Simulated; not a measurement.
# Property card for P

Method: DFT PBE, scalar-relativistic, plane waves, PAW.

Plane waves to 420 eV, a k mesh through Γ of 18×18×18 on the computed 2-atom cell and Gaussian smearing (0.10 eV); no spin polarisation.

The structure is relaxed at this level of theory with its symmetry kept, and needn't be the ground state of this composition.

```
CELL_PARAMETERS angstrom
1.74074 1.00502 3.06927
-1.74074 1.00502 3.06927
0.00000 -2.01003 3.06927
ATOMIC_POSITIONS crystal
P 0.22935 0.22935 0.22935
P 0.77065 0.77065 0.77065
```

Energy over the standard state (uncorrected)?

+0.043 eV/atom.

Kohn–Sham band gap?

none (metal).

Density of states at the Fermi level?

0.2 states/eV per cell.

Orbital (Löwdin) character within 0.5 eV of the Fermi level?

P 3p 72 %, P 3s 17 %, unprojected 11 %.

Bulk modulus?

44 GPa.

Its pressure derivative?

5.5.

Bader charge by site (e)?

P (2 in the cell) 0.00.

The cell holds layers, chains or molecules and no dispersion correction was added, so their binding is poorly described.

The cell was found from a structure generator's guess, not taken from experiment. Löwdin shares on free-atom orbitals overweight diffuse shells.

Wall time of the runs with 2 atoms in the input, where recorded: PBE single point, 45 s; PBE cell relaxation, 84 s. They ran on one thread of Arm Neoverse V1. This isn't a like-for-like benchmark. The hosts were shared, so the times are rough. The program was a development build.
